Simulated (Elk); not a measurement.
# Ru: a single-point run

The task is a single-point run on Ru.

Computed with Elk 11.2.3 with local patches (DFT, PBE, all-electron APW+lo, Dirac cores, scalar-relativistic bands, unless a step's input says otherwise).

### 1 Starting point

Symmetry: P6_3/mmc, No. 194, hexagonal system. The conventional cell has a = 2.697 Å, b = 2.697 Å, c = 4.370 Å, α = 90.00°, β = 90.00°, γ = 120.00°. Ru (site symmetry -6m2) is surrounded by 12 Ru at 2.68 to 2.70 Å.

Coordinates:

```cif
data_structure
_symmetry_space_group_name_H-M 'P6_3/mmc'
_symmetry_Int_Tables_number 194
_cell_length_a 2.6974
_cell_length_b 2.6974
_cell_length_c 4.3699
_cell_angle_alpha 90.000
_cell_angle_beta 90.000
_cell_angle_gamma 120.000
_cell_volume 27.54
loop_
_atom_site_label
_atom_site_type_symbol
_atom_site_symmetry_multiplicity
_atom_site_Wyckoff_symbol
_atom_site_fract_x
_atom_site_fract_y
_atom_site_fract_z
_atom_site_occupancy
Ru1 Ru 2 d 0.33333 0.66667 0.75000 1
```

### 2 The run

File elk.in:

```
tasks
  0

xctype
  20

rgkmax
  7.0

gmaxvr
  12.0

lmaxapw
  8

lmaxo
  6

lmaxi
  3

nrmtscf
  1.5

nempty
  5

epspot
  1e-06

epsengy
  1e-05

maxscl
  2

lradstp
  4

swidth
  0.003

sppath
  './'

avec
  -7.64613323999 4.41449708436 8.25782389917
  7.64613323999 -4.41449708436 8.25782389917
  2.54871108000 4.41449708436 -8.25782389917

atoms
  1
  'Ru.in'
  8
  0.958333333000 0.291666667000 0.000000000000   0.000 0.000 0.000
  0.458333333000 0.791666667000 0.000000000000   0.000 0.000 0.000
  0.458333333000 0.291666667000 0.500000000000   0.000 0.000 0.000
  0.958333333000 0.791666667000 0.500000000000   0.000 0.000 0.000
  0.541666667000 0.208333333000 0.000000000000   0.000 0.000 0.000
  0.041666667000 0.708333333000 0.000000000000   0.000 0.000 0.000
  0.041666667000 0.208333333000 0.500000000000   0.000 0.000 0.000
  0.541666667000 0.708333333000 0.500000000000   0.000 0.000 0.000

ngridk
  9 9 9
```

File Ru.in:

```
 'Ru'                                       : spsymb
 'ruthenium'                                : spname
  -44.0000                                  : spzn
   184239.3393                              : spmass
  0.301511E-06    2.4000    45.0592    600    : rminsp, rmt, rmaxsp, nrmt
  15                                        : nstsp
   1   0   1   2.00000  T                   : nsp, lsp, ksp, occsp, spcore
   2   0   1   2.00000  T
   2   1   1   2.00000  T
   2   1   2   4.00000  T
   3   0   1   2.00000  T
   3   1   1   2.00000  T
   3   1   2   4.00000  T
   3   2   2   4.00000  T
   3   2   3   6.00000  T
   4   0   1   2.00000  F
   4   1   1   2.00000  F
   4   1   2   4.00000  F
   4   2   2   4.00000  F
   4   2   3   3.00000  F
   5   0   1   1.00000  F
   1                                        : apword
    0.1500   0  F                           : apwe0, apwdm, apwve
   0                                        : nlx
   6                                        : nlorb
   0   2                                    : lorbl, lorbord
    0.1500   0  F                           : lorbe0, lorbdm, lorbve
    0.1500   1  F
   1   2                                    : lorbl, lorbord
    0.1500   0  F                           : lorbe0, lorbdm, lorbve
    0.1500   1  F
   2   2                                    : lorbl, lorbord
    0.1500   0  F                           : lorbe0, lorbdm, lorbve
    0.1500   1  F
   0   2                                    : lorbl, lorbord
    0.1500   0  F                           : lorbe0, lorbdm, lorbve
   -2.8048   0  T
   1   2                                    : lorbl, lorbord
    0.1500   0  F                           : lorbe0, lorbdm, lorbve
   -1.6670   0  T
   2   2                                    : lorbl, lorbord
    0.1500   0  F                           : lorbe0, lorbdm, lorbve
   -0.1922   0  T
```

Command:

```
$ OMP_NUM_THREADS=2 elk
```

Q: Will this input give a usable result? If not, why, and what should change?

The run ended without converging.

The limit on iterations ended the loop before it was done.

In general: allow more cycles.

Run times: of two timed runs behind this (inputs of 8 atoms; 1 unconverged or failed), the shorter lasted 23 s of wall time and the longer 3.5 min, on 2 threads of Arm Neoverse V1. The hosts were shared with other jobs, which can slow a run.
